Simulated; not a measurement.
input.yaml

```yaml
crystal:
  lattice:
    - [3.1384527219, 0.0, 0.0]
    - [-1.5692263609, 2.7179797857, 0.0]
    - [0.0, 0.0, 4.8721111179]
  atoms:
    - { symbol: Sc, position: [0.3333333333, 0.6666666667, 0.25] }
    - { symbol: Sc, position: [0.6666666667, 0.3333333333, 0.75] }
hamiltonian:
  xc: lda
  pseudopotentials:
    kind: paw
    paw:
      Sc: "pseudopotentials/Sc.paw"
basis:
  ecutwfc: 420
  fft_grid_basis: typed
kpoints:
  mp_grid: { grid: [18, 18, 10], shift: [0, 0, 0] }
magnetization:
  spin_polarized: false
scf:
  occupations: { method: fermi_dirac, width: 0.1 }
output:
  stress: true
```

Output

```
Warning: the record states the generating functional pbe (its physics header spells it `PBE`), which answers neither for hamiltonian.xc's functional nor for the lda family's — results may be inconsistent (PPs are generated against a specific XC)
Engine: dft, x86_64-unknown-linux-gnu
Pseudopotentials: kind: paw
Pseudopotential: Sc, paw, valence charge 11, recommended cutoff 420 eV (normal) 
Functional definition: SPW92
  exchange = slater_x
  correlation = pw_c
Crystal: 2 atoms, lattice volume = 41.560 Å³
Basis set: ecut = 420 eV, 797 PW (Γ)
Bands: 15, of which v1, the nominal top of the filled ones, is band 11 counted from 1 (10 counted from 0)
Symmetry: 24 space group operations
Space group: P63/mmc (ITA 194), of the structure as read, at distance tolerance 3.5e-5 Å
k-points: 222 of 3240
Non-local potential: Sc, projectors of the file, l = 0: 3, l = 1: 2, l = 2: 3, l = 3: 1
PAW form: soft (Blöchl's): semilocal exchange-correlation on the pseudo side does not see the compensation charge
PAW frozen core: Sc, regenerated for the run's functional, and the local potential with it (the file was generated under x = pbe(κ = 0.804, μ = 0.2195149727645171), c = pbe(β = 0.06672455060314922))
PAW one-centre angular grid: Sc, 590 points (default); XC on 64 Gauss nodes
Initial density: superposition of atomic densities (neutral atoms: chi_scale 0, normalization atom), corrected by the library's trained network
Initial wavefunctions: pseudopotential atomic-orbital guess
Functional: x = slater, c = lda
SCF iter   1: F=—  HF=-4178.028020 eV  |F-HF|=—  |Δ(HF+E_count)|=         —  Δρ=5.74e-3  dr2=8.51e-3  ethr=1.77e-3  ⟨swp⟩=3.3  Hψ=13979  notcnv=0
SCF iter   2: F=—  HF=-4178.026886 eV  |F-HF|=—  |Δ(HF+E_count)|=   1.13e-3  Δρ=3.30e-3  dr2=3.10e-3  ethr=3.87e-5  ⟨swp⟩=1.0  Hψ=5106  notcnv=0
SCF iter   3: F=—  HF=-4178.026726 eV  |F-HF|=—  |Δ(HF+E_count)|=   1.59e-4  Δρ=4.54e-4  dr2=5.90e-5  ethr=1.41e-5  ⟨swp⟩=1.8  Hψ=3789  notcnv=0
SCF iter   4: F=—  HF=-4178.026705 eV  |F-HF|=—  |Δ(HF+E_count)|=   2.15e-5  Δρ=4.40e-5  dr2=4.25e-7  ethr=2.68e-7  ⟨swp⟩=2.0  Hψ=5668  notcnv=0
iter 5 did not close the SCF: its close was put off for the readings that it lacked (scf_convergence_deferred on its scf_iter line)
SCF iter   5: F=-4178.026705 eV  HF=-4178.026705 eV  |F-HF|=5.77e-10  |Δ(HF+E_count)|=   4.20e-8  Δρ=7.94e-6  dr2=1.28e-8  ethr=1.93e-9  ⟨swp⟩=2.8  Hψ=6185  notcnv=0
SCF iter   6: F=-4178.026705 eV  HF=-4178.026705 eV  |F-HF|=2.09e-11  |Δ(HF+E_count)|=   3.56e-9  Δρ=9.00e-7  dr2=2.38e-10  ethr=5.83e-11  ⟨swp⟩=1.3  Hψ=10359  notcnv=0
SCF 1 converged in 6 iterations: F = -4178.026705 eV  dr2 = 2.38e-10
SCF converged after 6 iterations
Free energy (F): -4178.026705 eV
Harris-Foulkes:  -4178.026705 eV  (|F-HF|=2.09e-11)
Internal energy: -4177.917327 eV  (E = F + TS)
E sigma→0 (E₀):  -4177.972016 eV
Entropy (-TS):   -0.109378 eV (-54.689 meV/atom)
Fermi energy:    11.057382 eV
--- Per-component energies (eV) ---
  E_band       = -286.482523
  E_kinetic    = 526.147548
  E_local      = -1550.597493  (includes V_loc(G=0)·N_el)
  E_nonlocal   = 175.829633
  E_hartree    = 528.368553
  E_xc         = -207.607208
  E_vxc        = -258.901567  (∫ρ·V_xc dr)
  E_paw        = -1820.940770  (= ΣΔE_a)
  E_vpaw       = -235.697151  (= ΣTr[D̂ρ^β])
  E_aug_tail   = 0.000019  (compensation charges beyond the density's cutoff)
  E_ewald      = -1829.727456
  E_core_change = 0.609846  (= ΣΔE_core)
  E_smearing   = -0.109378  (= −TS)
  E_closure    = 0.000000  (closes the sum)
  Σ components = -4178.026705   (vs F -4178.026705, Δ=0.00e0)
--- Stress (GPa, compression-positive) ---
        5.882223       0.000000       0.000000
        0.000000       5.882223       0.000000
        0.000000       0.000000       5.633174
  P = ⅓ Tr σ = 5.7992 GPa (57.992 kbar)
```

The run behind this (2 atoms in its input) took 12 s (wall time) on one thread (processor not recorded). The program was a development build.
